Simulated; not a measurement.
input.yaml

```yaml
crystal:
  lattice:
    - [2.9822078972, 0.0, 0.0]
    - [-1.4911039486, 2.5826677984, 0.0]
    - [0.0, 0.0, 10.116648835]
  atoms:
    - { symbol: Au, position: [0.0, 0.0, 1.0] }
    - { symbol: Au, position: [0.0, 0.0, 0.5] }
    - { symbol: Au, position: [0.3333333333, 0.6666666667, 0.25] }
    - { symbol: Au, position: [0.6666666667, 0.3333333333, 0.75] }
hamiltonian:
  xc: blyp
  pseudopotentials:
    kind: paw
    paw:
      Au: "pseudopotentials/Au.paw"
basis:
  ecutwfc: 420
  fft_grid_basis: typed
kpoints:
  mp_grid: { grid: [16, 16, 4], shift: [0, 0, 0] }
magnetization:
  spin_polarized: false
scf:
  occupations: { method: fermi_dirac, width: 0.1 }
```

and its output:

```
Engine: dft, aarch64-unknown-linux-gnu
Pseudopotentials: kind: paw
Pseudopotential: Au, paw, valence charge 19, recommended cutoff 420 eV (normal) 
Functional definition: BLYP
  parameter beta = 0.0042
  parameter a = 0.04918
  parameter b = 0.132
  parameter c = 0.2533
  parameter d = 0.349
  exchange = b88_x(beta = beta)
  correlation = lyp_c(a = a, b = b, c = c, d = d)
Crystal: 4 atoms, lattice volume = 77.919 Å³
Basis set: ecut = 420 eV, 1497 PW (Γ), exchange–correlation on 40×40×144 points (8 copies of the dense FFT grid, shifted against one another)
Bands: 43, of which v1, the nominal top of the filled ones, is band 38 counted from 1 (37 counted from 0)
Symmetry: 24 space group operations
Space group: P63/mmc (ITA 194), of the structure as read, at distance tolerance 4.3e-5 Å
k-points: 90 of 1024
Non-local potential: Au, projectors of the file, l = 0: 3, l = 1: 2, l = 2: 2, l = 3: 1
PAW form: soft (Blöchl's): semilocal exchange-correlation on the pseudo side does not see the compensation charge
PAW frozen core: Au, regenerated for the run's functional, and the local potential with it (the file was generated under x = pbe(κ = 0.804, μ = 0.2195149727645171), c = pbe(β = 0.06672455060314922))
PAW one-centre angular grid: Au, 590 points (default); XC on 64 Gauss nodes
Initial density: superposition of atomic densities (neutral atoms: chi_scale 0, normalization atom), corrected by the library's trained network
Initial wavefunctions: pseudopotential atomic-orbital guess
Functional: x = b88, c = lyp
SCF iter   1: F=—  HF=-52704.031781 eV  |F-HF|=—  |Δ(HF+E_count)|=         —  Δρ=5.94e-3  dr2=2.76e-2  ethr=1.77e-3  ⟨swp⟩=5.5  Hψ=11876  notcnv=0
SCF iter   2: F=—  HF=-52704.031690 eV  |F-HF|=—  |Δ(HF+E_count)|=   9.01e-5  Δρ=3.55e-3  dr2=8.68e-3  ethr=3.63e-5  ⟨swp⟩=2.3  Hψ=6444  notcnv=0
SCF iter   3: F=—  HF=-52704.031857 eV  |F-HF|=—  |Δ(HF+E_count)|=   1.67e-4  Δρ=8.48e-4  dr2=4.61e-4  ethr=1.14e-5  ⟨swp⟩=2.4  Hψ=5398  notcnv=0
SCF iter   4: F=—  HF=-52704.032088 eV  |F-HF|=—  |Δ(HF+E_count)|=   2.31e-4  Δρ=1.88e-4  dr2=2.28e-5  ethr=6.07e-7  ⟨swp⟩=2.0  Hψ=5638  notcnv=0
SCF iter   5: F=—  HF=-52704.032109 eV  |F-HF|=—  |Δ(HF+E_count)|=   2.05e-5  Δρ=6.02e-5  dr2=2.59e-6  ethr=3.00e-8  ⟨swp⟩=2.0  Hψ=5908  notcnv=0
SCF iter   6: F=—  HF=-52704.032110 eV  |F-HF|=—  |Δ(HF+E_count)|=   1.22e-6  Δρ=1.37e-5  dr2=1.51e-7  ethr=3.41e-9  ⟨swp⟩=2.0  Hψ=5859  notcnv=0
SCF iter   7: F=-52704.032110 eV  HF=-52704.032110 eV  |F-HF|=1.38e-9  |Δ(HF+E_count)|=   4.14e-8  Δρ=3.31e-6  dr2=7.76e-9  ethr=1.32e-10  ⟨swp⟩=2.0  Hψ=7665  notcnv=0
SCF 1 converged in 7 iterations: F = -52704.032110 eV  dr2 = 7.76e-9
SCF converged after 7 iterations
Free energy (F): -52704.032110 eV
Harris-Foulkes:  -52704.032110 eV  (|F-HF|=1.38e-9)
Internal energy: -52703.987775 eV  (E = F + TS)
E sigma→0 (E₀):  -52704.009942 eV
Entropy (-TS):   -0.044335 eV (-11.084 meV/atom)
Fermi energy:    17.668923 eV
--- Per-component energies (eV) ---
  E_band       = -1013.740923
  E_kinetic    = 2416.919854
  E_local      = -7613.097668  (includes V_loc(G=0)·N_el)
  E_nonlocal   = 287.717378
  E_hartree    = 3205.048228
  E_xc         = -896.395915
  E_vxc        = -1078.649991  (∫ρ·V_xc dr)
  E_paw        = -38947.133154  (= ΣΔE_a)
  E_vpaw       = -1436.736941  (= ΣTr[D̂ρ^β])
  E_aug_tail   = 0.005220  (compensation charges beyond the density's cutoff)
  E_ewald      = -11157.620885
  E_core_change = 0.569168  (= ΣΔE_core)
  E_smearing   = -0.044335  (= −TS)
  E_closure    = 0.000000  (closes the sum)
  Σ components = -52704.032110   (vs F -52704.032110, Δ=0.00e0)
```

Command:

```sh
dft run input.yaml --threads 2 --pin off --max-ram 5120MiB --backend cpu --events-out ev --progress --plain --runs-dir out
```

On 2 threads of Arm Neoverse V2 (shared host) this took about 4.2 s of wall time and 8.2 s of CPU time.
